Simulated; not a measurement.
This Al₃N₂ structure is the end of a relaxation. The cell was found from a structure generator's guess, not taken from experiment.

Level of theory: DFT PBE, scalar-relativistic, plane waves, PAW. Cutoff 420 eV, Γ-centred mesh, Gaussian smearing, no spin polarisation.

```
Al N
1.0
     3.98119    0.00000    0.00000
     0.00000    3.98119    0.00000
     0.00000    0.00000    3.98119
Al N
3 2
Direct
  0.50000 0.00000 0.00000
  0.00000 0.50000 0.00000
  0.00000 0.00000 0.50000
  0.50000 0.50000 0.50000
  0.00000 0.00000 0.00000
```

Formation energies are uncorrected and refer to the elements' standard structures at the same level (N₂ as a molecule).

Question: What space group does it have?

Answer: Pm-3m (No. 221). Conventional cell: a = 3.981 Å. Al has 2 N at 1.99 Å, 4 N at 2.82 Å and 8 Al at 2.82 Å; around N on its first site lie 12 Al at 2.82 Å (long contacts); N on its second site is surrounded by 6 Al at 1.99 Å.

Question: How far does it lie from the elements in energy?

Answer: +0.74 eV/atom. It can't be a ground state, since the elements alone are lower.

Question: Is it a metal?

Answer: Yes, bands cross the Fermi level on the 10×10×10 mesh.

The last run used a 10×10×10 mesh for its 5-atom cell and Gaussian smearing of 0.10 eV. An odd number of electrons in the primitive cell allows no gap without spin; a larger cell or a magnetic state could open one. The cell is a metal run without spin; a magnetic state may lie lower. Symmetry constrained the relaxation, so the result can be a saddle point. Another cell of Al3N2 relaxed alike, in P2_1/m, lies 1.45 eV/atom lower, so this cell isn't the stable form at this level.

Wall time of the runs, where recorded: PBE single point (5 atoms), 7.9 s; PBE cell relaxation (3 runs, 5 to 10 atoms), 15 s to 4.9 min each. They ran on one thread of Arm Neoverse V1. Launch command: `dft run input.yaml --threads 1 --pin off --max-ram 2560MiB --backend cpu --events-out ev --progress --plain --runs-dir out`. This isn't a like-for-like benchmark. The hosts were shared, and the program was a development build.
